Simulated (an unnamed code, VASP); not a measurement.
# GaP (GaP(110)) in two plane-wave programs, part 2 of 3

Wanted: the spread between two codes on one cell, functional and k mesh.  The structure shown is the end of the VASP relaxation below.

VASP 6.6.1 and the unnamed code.

So far: Set-up; VASP: relaxation, PBE.

**3. The unnamed code: single point, PBE**

Level of this step: the unnamed code beside VASP: Kohn-Sham DFT, plane waves, PBE (unnamed code).

The unnamed code runs on its default PAW (the set named soft_2) files.

The same cell, functional, mesh and smearing now go to the unnamed code, which takes its cutoff from its data sets.

Contents of input.yaml:

```yaml
crystal:
  lattice:
    - [3.75654094, 0.0, 0.0]
    - [0.0, 5.31255115, 0.0]
    - [0.0, 0.0, 32.05947332]
  atoms:
    - { symbol: Ga, position: [0.0, 0.05471309, 0.26173533] }
    - { symbol: Ga, position: [0.5, 0.47698126, 0.3084235] }
    - { symbol: Ga, position: [0.0, 0.98425514, 0.37570577] }
    - { symbol: Ga, position: [0.5, 0.48295978, 0.43662214] }
    - { symbol: Ga, position: [0.0, 0.98545086, 0.5] }
    - { symbol: Ga, position: [0.5, 0.48295978, 0.56337786] }
    - { symbol: Ga, position: [0.0, 0.98425514, 0.62429423] }
    - { symbol: Ga, position: [0.5, 0.47698126, 0.6915765] }
    - { symbol: Ga, position: [0.0, 0.05471309, 0.73826467] }
    - { symbol: P, position: [0.0, 0.74116038, 0.31311973] }
    - { symbol: P, position: [0.5, 0.27746241, 0.24093659] }
    - { symbol: P, position: [0.0, 0.74438334, 0.43772292] }
    - { symbol: P, position: [0.5, 0.24697324, 0.37329482] }
    - { symbol: P, position: [0.0, 0.74438334, 0.56227708] }
    - { symbol: P, position: [0.5, 0.24677185, 0.5] }
    - { symbol: P, position: [0.0, 0.74116038, 0.68688027] }
    - { symbol: P, position: [0.5, 0.24697324, 0.62670518] }
    - { symbol: P, position: [0.5, 0.27746241, 0.75906341] }
hamiltonian:
  xc: pbe
  pseudopotentials: { kind: paw }
kpoints:
  mp_grid: { grid: [6, 5, 1] }
scf:
  occupations: { method: gaussian, width: 0.03 }
  n_extra_bands: 8
efield:
  axis: 3
  dipole_correction: true
  ramp_width: 0.04
output:
  forces: true
  eigenvalues: true
  write_density: true
  write_potential: true
  elf: true
  volumetric_format: npy
```

Launch:

```bash
dft run input.yaml --threads 8 --pin off --max-ram 18432MiB --backend cpu --events-out ev --progress --plain --runs-dir out
```

Numbers of over 12 decimals in the logs are rounded to 6 here.

What it wrote:

```text
scf.n_extra_bands = 8 over 81 filled bands (N_el = 162.0): the run solves 89 bands
Engine: dft, aarch64-unknown-linux-gnu
Pseudopotentials: kind: paw
Pseudopotential: Ga, paw, valence charge 13, recommended cutoff 420 eV (normal), Ga.paw
Pseudopotential: P, paw, valence charge 5, recommended cutoff 420 eV (normal), P.paw
Functional definition: PBE
  parameter kappa = 0.804
  parameter beta = 0.066725
  exchange = pbe_x(kappa = kappa, mu = beta*pi^2/3)
  correlation = pbe_c(beta = beta)
Crystal: 18 atoms, lattice volume = 639.805 Å³
Basis set: ecut = 420 eV, 12499 PW (Γ), exchange–correlation on 54×72×432 points (8 copies of the dense FFT grid, shifted against one another)
Bands: 89, of which v1, the nominal top of the filled ones, is band 81 counted from 1 (80 counted from 0)
Symmetry: 2 space group operations
k-points: 12 of 30 (time reversal used)
Non-local potential: Ga, projectors of the file, l = 0: 2, l = 1: 2, l = 2: 3, l = 3: 1
Non-local potential: P, projectors of the file, l = 0: 2, l = 1: 2, l = 2: 2
PAW form: soft (Blöchl's): semilocal exchange-correlation on the pseudo side does not see the compensation charge
PAW one-centre angular grid: Ga, 590 points (default); XC on 64 Gauss nodes
PAW one-centre angular grid: P, 110 points (default); XC on 64 Gauss nodes
Initial density: superposition of atomic densities (neutral atoms: chi_scale 0, normalization atom), corrected by the library's trained network
Initial wavefunctions: pseudopotential atomic-orbital guess
Functional: x = pbe(κ = 0.804, μ = 0.219515), c = pbe(β = 0.066725)
SCF iter   1: F=—  HF=-40853.628135 eV  |F-HF|=—  |Δ(HF+E_count)|=         —  Δρ=1.52e-3  dr2=4.55e-2  ethr=1.77e-3  p=0.000 e·Å  D=6.05e-14 V/Å  ΔV_dip=-0.00 eV  dr2_dipole=2.63e-10  V_vac-E_F(+/−)=4.52/4.52 eV  ⟨swp⟩=9.1  Hψ=5383  notcnv=0  defer=2
efield: sawtooth ramp at fractional position 0.9800 (placed from the atoms, in the widest stretch of the axis that holds none; the zero of the levels goes with the place), width 0.0400; the density the first Hamiltonian is built on has a dipole p = 0.000 e·Å; the dipole correction subtracts the counter field D = 6.05e-14 V/Å, which shifts the + side's vacuum level by -0.00 eV against the − side's; the planar-averaged density in the ramp window peaks in size at 2.2e-5 e/Å³
preconditioner: auto → Resta (q_TF=auto, 2.170 Å⁻¹)  ε∞=3.1  [insulator: Δε(μ)=0.801 eV  Ē_g=12.764 eV  σ=0.030 eV  W_gap=1.00  n_scr=118 (ndim 8)  ℏωp=18.7 eV  f_vac=0.410  D(μ)=0.00/eV (n_scr^D=0)  ε∞_Penn≈3.1  vacuum switching on, ρ_ref=1.2e-2 e/Å³]
SCF iter   2: F=—  HF=-40853.612476 eV  |F-HF|=—  |Δ(HF+E_count)|=   1.57e-2  Δρ=9.12e-4  dr2=2.03e-2  ethr=2.81e-5  p=-0.000 e·Å  D=-2.00e-6 V/Å  ΔV_dip=0.00 eV  dr2_dipole=2.53e-9  V_vac-E_F(+/−)=4.62/4.62 eV  ⟨swp⟩=3.2  Hψ=2234  notcnv=0  defer=25
SCF iter   3: F=—  HF=-40853.610981 eV  |F-HF|=—  |Δ(HF+E_count)|=   1.49e-3  Δρ=5.44e-4  dr2=3.09e-3  ethr=1.25e-5  p=-0.000 e·Å  D=-4.73e-6 V/Å  ΔV_dip=0.00 eV  dr2_dipole=1.09e-9  V_vac-E_F(+/−)=4.53/4.53 eV  ⟨swp⟩=2.1  Hψ=1308  notcnv=0  defer=25
SCF iter   4: F=—  HF=-40853.611690 eV  |F-HF|=—  |Δ(HF+E_count)|=   7.09e-4  Δρ=2.36e-4  dr2=1.32e-3  ethr=1.91e-6  p=0.000 e·Å  D=4.41e-6 V/Å  ΔV_dip=-0.00 eV  dr2_dipole=3.41e-9  V_vac-E_F(+/−)=4.52/4.52 eV  ⟨swp⟩=2.8  Hψ=2181  notcnv=0  defer=25
SCF iter   5: F=—  HF=-40853.611594 eV  |F-HF|=—  |Δ(HF+E_count)|=   9.58e-5  Δρ=9.17e-5  dr2=8.21e-5  ethr=8.13e-7  p=-0.000 e·Å  D=-6.35e-7 V/Å  ΔV_dip=0.00 eV  dr2_dipole=4.19e-10  V_vac-E_F(+/−)=4.51/4.51 eV  ⟨swp⟩=3.0  Hψ=2019  notcnv=0  defer=25
SCF iter   6: F=—  HF=-40853.611615 eV  |F-HF|=—  |Δ(HF+E_count)|=   2.09e-5  Δρ=2.49e-5  dr2=5.12e-6  ethr=5.07e-8  p=0.000 e·Å  D=4.19e-6 V/Å  ΔV_dip=-0.00 eV  dr2_dipole=3.82e-9  V_vac-E_F(+/−)=4.51/4.51 eV  ⟨swp⟩=2.0  Hψ=2008  notcnv=0  defer=25
SCF iter   7: F=—  HF=-40853.611621 eV  |F-HF|=—  |Δ(HF+E_count)|=   5.62e-6  Δρ=1.22e-5  dr2=9.16e-7  ethr=3.16e-9  p=-0.000 e·Å  D=-9.61e-6 V/Å  ΔV_dip=0.00 eV  dr2_dipole=2.28e-8  V_vac-E_F(+/−)=4.51/4.51 eV  ⟨swp⟩=2.1  Hψ=2016  notcnv=0  defer=25
SCF iter   8: F=-40853.611621 eV  HF=-40853.611621 eV  |F-HF|=7.17e-8  |Δ(HF+E_count)|=   2.20e-8  Δρ=3.94e-6  dr2=9.35e-8  ethr=6.17e-11  p=0.000 e·Å  D=7.54e-6 V/Å  ΔV_dip=-0.00 eV  dr2_dipole=1.34e-8  V_vac-E_F(+/−)=4.51/4.51 eV  ⟨swp⟩=17.3  Hψ=10980  notcnv=0
SCF 1 converged in 8 iterations: F = -40853.611621 eV  dr2 = 9.35e-8
  greatest PAW one-centre occupation: 0.995 electrons in one spin orbital (limit 2), on the Ga atom at site 8 (counted from 0), in its partial waves of l = 2
WARN: The output density's exchange-correlation potential varies sharply where the density is thin. Do not read a vacuum level from v_tot or v_xc, or from such a field of the output density. On a cell that repeats whose density bears no net charge and no dipole along the vacuum's axis use v_es (v_loc + v_h of the components); under efield.dipole_correction with no amplitude use v_es + v_field, which holds any externa [...]
SCF converged after 8 iterations
Free energy (F): -40853.611621 eV
Harris-Foulkes:  -40853.611621 eV  (|F-HF|=7.17e-8)
Internal energy: -40853.611621 eV  (E = F + TS)
E sigma→0 (E₀):  -40853.611621 eV
Fermi energy:    2.453821 eV
Dipole field:    D = -0.000079 V/Å  (p = -0.000281 e·Å, saw-weighted, corrected)
Work function:   Φ+ = 4.5117 eV   Φ− = 4.5092 eV
Levels:          The Fermi level and band energies are counted from a zero that moves with the ramp; work functions are not
--- Per-component energies (eV) ---
  E_band       = -1370.182216
  E_kinetic    = 1671.621891
  E_local      = -144939.252295  (includes V_loc(G=0)·N_el)
  E_nonlocal   = 4127.965652
  E_hartree    = 71301.372167
  E_xc         = -1174.353051
  E_vxc        = -1067.290825  (∫ρ·V_xc dr)
  E_paw        = -23022.400214  (= ΣΔE_a)
  E_vpaw       = -3765.952202  (= ΣTr[D̂ρ^β])
  E_aug_tail   = -0.001004  (compensation charges beyond the density's cutoff)
  E_efield     = 0.000000  (sawtooth field / dipole correction)
  E_vefield    = 0.000000  (∫n·V_field dr)
  E_ewald      = 51181.435232
  E_smearing   = -0.000000  (= −TS)
  E_closure    = -0.000000  (closes the sum)
  Σ components = -40853.611621   (vs F -40853.611621, Δ=0.00e0)
--- Forces (eV/Å), atoms counted from 1 ---
  atom   1  Ga     0.00000000     0.05310344     0.03403573
  atom   2  Ga     0.00000000     0.09102686     0.02988672
  atom   3  Ga     0.00000000     0.04072601    -0.02339228
  atom   4  Ga     0.00000000     0.04223322     0.01256925
  atom   5  Ga     0.00000000     0.03432391    -0.00003355
  atom   6  Ga     0.00000000     0.04223239    -0.01263627
  atom   7  Ga     0.00000000     0.04072206     0.02333193
  atom   8  Ga     0.00000000     0.09101726    -0.02993449
  atom   9  Ga     0.00000000     0.05308005    -0.03404816
  atom  10  P      0.00000000    -0.01399181    -0.02683643
  atom  11  P      0.00000000    -0.09369014     0.14977447
  atom  12  P      0.00000000    -0.05017187     0.00355941
  atom  13  P      0.00000000    -0.05275810     0.04663177
  atom  14  P      0.00000000    -0.05017198    -0.00347955
  atom  15  P      0.00000000    -0.06713658     0.00004225
  atom  16  P      0.00000000    -0.01398239     0.02690224
  atom  17  P      0.00000000    -0.05275663    -0.04654843
  atom  18  P      0.00000000    -0.09369896    -0.14975149
  max |Σ_I F_I| component: 1.07e-4 eV/Å
--- Band table (eV; the first three rows and the last of 12) ---
  k-point 0: bands = [... 77 lower, 1.6261, 1.6756, 1.9237, 2.0468, 3.1196, 3.6192, 3.7792, 3.9855, ... 4 higher]
  k-point 1: bands = [... 77 lower, 1.3727, 1.4904, 1.6226, 1.6593, 3.2282, 3.7603, 4.2117, 4.2763, ... 4 higher]
  k-point 2: bands = [... 77 lower, 1.0122, 1.0704, 1.0811, 1.0859, 3.5061, 3.7376, 3.9723, 4.1133, ... 4 higher]
  k-point 11: bands = [... 77 lower, 0.3369, 0.4571, 0.8559, 0.8699, 3.0911, 3.4193, 3.7014, 4.5209, ... 4 higher]
```

Wall time 35 s (8 threads of Arm Neoverse N1, shared host); peak memory 2.4 GiB; 4.4 min of CPU time.

The column dr2 measures how far the density is from self-consistency, as an energy; F and HF (Harris–Foulkes) agree once it is small.

**4. Differences**

Known differences besides the PAW data sets themselves: the data sets hold 162 valence electrons in the unnamed code (default PAW (the set named soft_2) files) and 72 in VASP; the cutoff is 420 eV in the unnamed code and 320 eV in VASP (PREC = Normal, projectors in real space); VASP leaves aspherical gradient terms in its spheres out (LASPH is not set), the unnamed code keeps them. Total energies have different zeros and are not compared.

Both answers:

```
              quantity  unnamed  VASP  difference
gap on the k mesh (eV)   0.814  0.826      -0.012
```

At this near-relaxed geometry the largest component of a force difference is 134 meV/Å.

**5. Further runs**

The difference is large enough to ask for its cause, so further runs change the set-up of one program at a time, as the table lists.

```
                                        run  r.m.s. force difference (meV/Å)
                                   as above                               43
norm-conserving potentials (cutoff 1088 eV)                               40
```

The further unnamed-code run took 2 min on 8 threads of Arm Neoverse N1, shared host.

**6. VASP: band structure, PBE**

Levels along a path test the potential and the projectors away from the mesh points.

Contents of INCAR:

```
SYSTEM = GaP
PREC = Normal
ENCUT = 320
EDIFF = 1E-06
NELM = 120
ISMEAR = 0
SIGMA = 0.03
LREAL = Auto
ALGO = Fast
GGA = PE
NBANDS = 54
LORBIT = 11
LWAVE = .FALSE.
LCHARG = .TRUE.
KPAR = 2
IDIPOL = 3
LDIPOL = .TRUE.
DIPOL = 0.5 0.5 0.5
LVHAR = .TRUE.
LVACPOTAV = .TRUE.
NEDOS = 1500
```

Contents of POSCAR:

```
GaP
1.0
    3.7565409429      0.0000000000      0.0000000000
    0.0000000000      5.3125511491      0.0000000000
    0.0000000000      0.0000000000     32.0594733184
Ga P
9 9
Direct
    0.0000000000      0.0547130913      0.2617353344
    0.5000000000      0.4769812560      0.3084235020
    0.0000000000      0.9842551387      0.3757057734
    0.5000000000      0.4829597831      0.4366221401
    0.0000000000      0.9854508570      0.5000000000
    0.5000000000      0.4829597831      0.5633778599
    0.0000000000      0.9842551387      0.6242942266
    0.5000000000      0.4769812560      0.6915764980
    0.0000000000      0.0547130913      0.7382646656
    0.0000000000      0.7411603804      0.3131197270
    0.5000000000      0.2774624123      0.2409365878
    0.0000000000      0.7443833411      0.4377229204
    0.5000000000      0.2469732441      0.3732948242
    0.0000000000      0.7443833411      0.5622770796
    0.5000000000      0.2467718485      0.5000000000
    0.0000000000      0.7411603804      0.6868802730
    0.5000000000      0.2469732441      0.6267051758
    0.5000000000      0.2774624123      0.7590634122
```

Contents of KPOINTS:

```
Automatic mesh
0
Gamma
6 5 1
0 0 0
```

Contents of KPOINTS_OPT:

```
Line mode
14
Line-mode
Reciprocal
  0.00000000   0.00000000   0.00000000 GAMMA
  0.50000000   0.00000000   0.00000000 X

  0.50000000   0.00000000   0.00000000 X
  0.50000000   0.50000000   0.00000000 S

  0.50000000   0.50000000   0.00000000 S
  0.00000000   0.50000000   0.00000000 Y

  0.00000000   0.50000000   0.00000000 Y
  0.00000000   0.00000000   0.00000000 GAMMA

  0.00000000   0.00000000   0.00000000 GAMMA
  0.50000000   0.50000000   0.00000000 S
```

The projector-augmented-wave data sets are Ga and P (PBE family, release 64).

Launch:

```bash
mpirun -np 4 vasp_std
```

What it wrote:

```text
[banner, memory and clock lines left out]
running    4 mpi-ranks, on    1 nodes
[...]
LDA part: xc-table for (Slater+PW92), standard interpolation
 POSCAR, INCAR and KPOINTS ok, starting setup
[...]
entering main loop
       N       E                     dE             d eps       ncg     rms          rms(c)
DAV:   1     0.292924862549E+03    0.29292E+03   -0.19435E+04  1296   0.704E+02
DAV:   2    -0.491133157371E+02   -0.34204E+03   -0.33022E+03  1744   0.158E+02
DAV:   3    -0.812968141615E+02   -0.32183E+02   -0.31781E+02  1560   0.499E+01
DAV:   4    -0.825443292733E+02   -0.12475E+01   -0.12434E+01  1840   0.112E+01
[...]
RMM:  23    -0.794448078258E+02   -0.36511E-05   -0.44730E-07   964   0.149E-03    0.127E-03
RMM:  24    -0.794448129412E+02   -0.51154E-05   -0.20705E-07   817   0.999E-04    0.138E-03
RMM:  25    -0.794448137269E+02   -0.78570E-06   -0.50129E-08   555   0.814E-04
|                                                                             |
[...]
|     workfunction values.                                                    |
|                                                                             |

   1 F= -.79444814E+02 E0= -.79444814E+02  d E =-.519975E-12
 Start KPOINTS_OPT (optional k-point list driver)
k-point batch [1-12\70]
       N       E                     dE             ncg
DAV:   1    -0.186799953638E+03   -0.72513E+04     1296
DAV:   2    -0.414622725735E+04   -0.39594E+04     1706
DAV:   3    -0.453440717609E+04   -0.38818E+03     1552
DAV:   4    -0.454910404296E+04   -0.14697E+02     1842
[...]
DAV:   8    -0.454947281390E+04   -0.54475E-04     1832
DAV:   9    -0.454947281644E+04   -0.25416E-05     1344
DAV:  10    -0.454947281661E+04   -0.16785E-06     1080
[...]
k-point batch [61-70\70]
       N       E                     dE             ncg
DAV:   1    -0.899189316669E+02   -0.13300E+05     1080
DAV:   2    -0.331079883218E+04   -0.32209E+04     1430
DAV:   3    -0.360104402826E+04   -0.29025E+03     1312
DAV:   4    -0.361118266125E+04   -0.10139E+02     1504
[...]
DAV:   8    -0.361149691749E+04   -0.33788E-04     1456
DAV:   9    -0.361149691912E+04   -0.16373E-05     1128
DAV:  10    -0.361149691925E+04   -0.12504E-06     1024
```

(Continued in part 3 of 3.)

[Lines on the potential files, build, host, timing and source positions are cut from VASP's logs without a mark.]

[Logs are printed without paths, hosts, clocks, repeated set-up lines and the standing remarks that a program may print on its own settings, such as how far it seeks lower states.]

[Hosts, paths, dates, database ids (printed as entryN), source tags and the programs' standing remarks are cut or masked in the printed files.]
